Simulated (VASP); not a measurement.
YN (rocksalt): a PBE single-point calculation in VASP

INCAR

```
LCHARG = .FALSE.
ENCUT = 520
NELM = 120
ISMEAR = -1
NSW = 0
LASPH = .TRUE.
ISIF = 2
EDIFF = 1E-7
LWAVE = .FALSE.
GGA = PE
NBANDS = 15
IBRION = -1
LREAL = .FALSE.
PREC = Accurate
SIGMA = 0.02
```

KPOINTS

```
KPOINTS created by Atomic Simulation Environment
0
Gamma
10 10 10
0 0 0
```

KPOINTS_OPT

```
special points
7
Reciprocal
0.0000000000 0.0000000000 0.0000000000 1
0.5000000000 0.0000000000 0.5000000000 1
0.6250000000 0.2500000000 0.6250000000 1
0.3750000000 0.3750000000 0.7500000000 1
0.5000000000 0.5000000000 0.5000000000 1
0.5000000000 0.2500000000 0.7500000000 1
0.0000000000 0.5000000000 0.5000000000 1
```

POSCAR

```
Y  N
 1.0000000000000000
     0.0000000000000000    2.4480481426657112    2.4480481426657112
     2.4480481426657112    0.0000000000000000    2.4480481426657112
     2.4480481426657112    2.4480481426657112    0.0000000000000000
 Y   N
   1   1
Cartesian
  0.0000000000000000  0.0000000000000000  0.0000000000000000
  2.4480481426657112  2.4480481426657112  2.4480481426657112
```

VASP ran with the recommended PBE PAW datasets (16 valence electrons in the cell).

Command

```
mpirun -np 1 vasp_std
```

From OUTCAR

```
k-points           NKPTS =     47   k-points in BZ     NKDIM =     47   number of bands    NBANDS=     15

   NELECT =      16.0000    total number of electrons

   dimension x,y,z NGX =    28 NGY =   28 NGZ =   28
   dimension x,y,z NGXF=    56 NGYF=   56 NGZF=   56

  energy-cutoff  :      520.00
  volume of cell :       29.34
      direct lattice vectors                 reciprocal lattice vectors
     0.000000000  2.448048143  2.448048143    -0.204244349  0.204244349  0.204244349
     2.448048143  0.000000000  2.448048143     0.204244349 -0.204244349  0.204244349
     2.448048143  2.448048143  0.000000000     0.204244349  0.204244349 -0.204244349

 k-points in reciprocal lattice and weights: KPOINTS created by Atomic Simulation Env
   0.00000000  0.00000000  0.00000000       0.001
   0.10000000  0.00000000  0.00000000       0.008
   0.20000000  0.00000000  0.00000000       0.008
   0.30000000  0.00000000  0.00000000       0.008
   0.40000000  0.00000000  0.00000000       0.008
   0.50000000  0.00000000  0.00000000       0.004
   0.10000000  0.10000000  0.00000000       0.006
   0.20000000  0.10000000  0.00000000       0.024
   ...

 E-fermi :   4.2251

 k-point     1 :       0.0000    0.0000    0.0000
  band No.  band energies     occupation
      1     -36.7233      2.00000
      2     -16.3701      2.00000
      3     -16.3701      2.00000
      4     -16.3701      2.00000
      5      -8.7753      2.00000
      6       4.1270      1.98531
      7       4.1270      1.98531
      8       4.1270      1.98531
      9       7.2613      0.00000
     10       7.2613      0.00000
     11       7.2613      0.00000
     12       8.2401      0.00000
     13       9.2294      0.00000
     14       9.2294      0.00000
     15      14.9473      0.00000

 k-point     2 :       0.1000    0.0000    0.0000
  band No.  band energies     occupation
      1     -36.7122      2.00000
      2     -16.4915      2.00000
      3     -16.3781      2.00000
      4     -16.3781      2.00000
      5      -8.6037      2.00000
      6       3.5026      2.00000
      7       3.7895      2.00000
      8       3.7895      2.00000
      9       7.3362      0.00000
     10       7.5051      0.00000
     11       7.5051      0.00000
     12       8.8204      0.00000
     13       9.7314      0.00000
     14       9.7314      0.00000
     15      15.5904      0.00000

 k-point     3 :       0.2000    0.0000    0.0000
  band No.  band energies     occupation
      1     -36.6832      2.00000
      2     -16.7902      2.00000
      3     -16.3990      2.00000
      4     -16.3990      2.00000
      5      -8.1648      2.00000
      6       2.3019      2.00000
      7       3.1059      2.00000
      8       3.1059      2.00000
      9       7.5564      0.00000
     10       8.1531      0.00000
     11       8.1531      0.00000
     12      10.0337      0.00000
     13      10.9312      0.00000
     14      10.9312      0.00000
     15      17.1104      0.00000

 k-point     4 :       0.3000    0.0000    0.0000
  band No.  band energies     occupation
      1     -36.6470      2.00000
      2     -17.1283      2.00000
      3     -16.4246      2.00000
      4     -16.4246      2.00000
      5      -7.6326      2.00000
      6       1.1598      2.00000
      7       2.4665      2.00000
      8       2.4665      2.00000
      9       8.1072      0.00000
     10       9.0781      0.00000
     11       9.0781      0.00000
     12      11.1070      0.00000
     13      12.3558      0.00000
     14      12.3558      0.00000
     15      18.0499      0.00000

 k-point     5 :       0.4000    0.0000    0.0000
  band No.  band energies     occupation
      1     -36.6175      2.00000
      2     -17.3820      2.00000
      3     -16.4450      2.00000
      4     -16.4450      2.00000
      5      -7.1981      2.00000
      6       0.3540      2.00000
      7       2.0410      2.00000
      8       2.0410      2.00000
      9       9.0194      0.00000
     10      10.0271      0.00000
     11      10.0271      0.00000
     12      11.3165      0.00000
     13      13.6322      0.00000
     14      13.6322      0.00000
     15      17.8447      0.00000

 k-point     6 :       0.5000    0.0000    0.0000
  band No.  band energies     occupation
      1     -36.6062      2.00000
      2     -17.4750      2.00000
      3     -16.4528      2.00000
      4     -16.4528      2.00000
      5      -7.0282      2.00000
      6       0.0603      2.00000
      7       1.8935      2.00000
      8       1.8935      2.00000
      9       9.8029      0.00000
     10      10.4738      0.00000
     11      10.4738      0.00000
     12      10.8339      0.00000
     13      14.2534      0.00000
     14      14.2534      0.00000
     15      17.8007      0.00000

 k-point     7 :       0.1000    0.1000    0.0000
  band No.  band energies     occupation
      1     -36.7086      2.00000
      2     -16.4885      2.00000
      3     -16.4011      2.00000
      4     -16.4011      2.00000
      5      -8.5604      2.00000
      6       3.0606      2.00000
      7       3.9354      2.00000
      8       3.9354      2.00000
      9       6.8204      0.00000
     10       7.8658      0.00000
     11       7.8658      0.00000
     12       8.6507      0.00000
     13       9.3637      0.00000
     14      10.5080      0.00000
     15      15.7918      0.00000

 k-point     8 :       0.2000    0.1000    0.0000
  band No.  band energies     occupation
      1     -36.6856      2.00000
      2     -16.7067      2.00000
      3     -16.4341      2.00000
      4     -16.4157      2.00000
      5      -8.2500      2.00000
      6       2.2275      2.00000
      7       3.4074      2.00000
      8       3.5465      2.00000
      9       6.7319      0.00000
     10       8.4262      0.00000
     11       8.5406      0.00000
     12       9.3799      0.00000
     13       9.9814      0.00000
     14      11.7640      0.00000
     15      17.0238      0.00000

 k-point     9 :       0.3000    0.1000    0.0000
  band No.  band energies     occupation
      1     -36.6519      2.00000
      2     -17.0161      2.00000
      3     -16.4643      2.00000
      4     -16.4406      2.00000
      5      -7.8061      2.00000
      6       1.3992      2.00000
      7       2.6425      2.00000
      8       2.9317      2.00000
      9       7.1339      0.00000
     10       9.1859      0.00000
     11       9.4178      0.00000
     12      10.5245      0.00000
     13      11.2251      0.00000
     14      12.9806      0.00000
     15      18.2150      0.00000

 k-point    10 :       0.4000    0.1000    0.0000
  band No.  band energies     occupation
      1     -36.6201      2.00000
      2     -17.2835      2.00000
      3     -16.4802      2.00000
      4     -16.4774      2.00000
      5      -7.3939      2.00000
      6       0.7019      2.00000
      7       2.1360      2.00000
      8       2.3835      2.00000
      9       7.9379      0.00000
     10      10.0086      0.00000
     11      10.2773      0.00000
     12      11.3564      0.00000
     13      12.6468      0.00000
     14      13.8581      0.00000
     15      17.7551      0.00000

 k-point    11 :       0.5000    0.1000    0.0000
  band No.  band energies     occupation
      1     -36.6027      2.00000
      2     -17.4222      2.00000
      3     -16.5115      2.00000
      4     -16.4761      2.00000
      5      -7.1597      2.00000
      6       0.3111      2.00000
      7       1.9770      2.00000
      8       2.0428      2.00000
      9       9.0368      0.00000
     10      10.0247      0.00000
     11      10.5826      0.00000
     12      11.7541      0.00000
     13      13.8865      0.00000
     14      14.2580      0.00000
     15      17.2647      0.00000

 k-point    12 :      -0.4000    0.1000    0.0000
  band No.  band energies     occupation
      1     -36.6065      2.00000
      2     -17.3930      2.00000
      3     -16.5289      2.00000
      4     -16.4536      2.00000
      5      -7.1936      2.00000
      6       0.3631      2.00000
      7       1.9668      2.00000
      8       2.1330      2.00000
      9       9.0959      0.00000
     10      10.0351      0.00000
     11      10.0435      0.00000
     12      11.7744      0.00000
     13      13.6648      0.00000
     14      14.2095      0.00000
     15      17.3888      0.00000

 k-point    13 :      -0.3000    0.1000    0.0000
  band No.  band energies     occupation
      1     -36.6299      2.00000
      2     -17.2059      2.00000
      3     -16.5215      2.00000
      4     -16.4209      2.00000
      5      -7.4861      2.00000
      6       0.8667      2.00000
      7       2.1680      2.00000
      8       2.5522      2.00000
      9       8.1727      0.00000
     10       9.0700      0.00000
     11      10.1459      0.00000
     12      11.0035      0.00000
     13      12.6206      0.00000
     14      13.4684      0.00000
     15      17.9908      0.00000

 ...

  Total        0.1489566      0.1489566      0.1489566     -0.0000000     -0.0000000      0.0000000
  in kB        8.1335537      8.1335537      8.1335537     -0.0000000     -0.0000000      0.0000000
  external PRESSURE =       8.1335537 kB  Pullay stress =       0.0000000 kB

 POSITION                                       TOTAL-FORCE (eV/Angst)
 -----------------------------------------------------------------------------------
      0.00000      0.00000      0.00000         0.000000     -0.000000      0.000000
      2.44805      2.44805      2.44805        -0.000000      0.000000     -0.000000
 -----------------------------------------------------------------------------------
    total drift:                                0.000000      0.000000      0.000000

  FREE ENERGIE OF THE ION-ELECTRON SYSTEM (eV)
  ---------------------------------------------------
  free  energy   TOTEN  =       -18.2282568437 eV

  energy  without entropy=      -18.2282464164  energy(sigma->0) =      -18.22825163
```

```json
{
  "gap between bands v and c": "0.20 eV",
  "least direct gap": "0.59 eV",
  "pressure": "0.8 GPa"
}
```

Band v is the last that the valence electrons fill when counted band by band, and c is the next.

The run took about 31 s on one core of a shared host (Intel Xeon Platinum 8488C) and held 0.19 GiB at most.
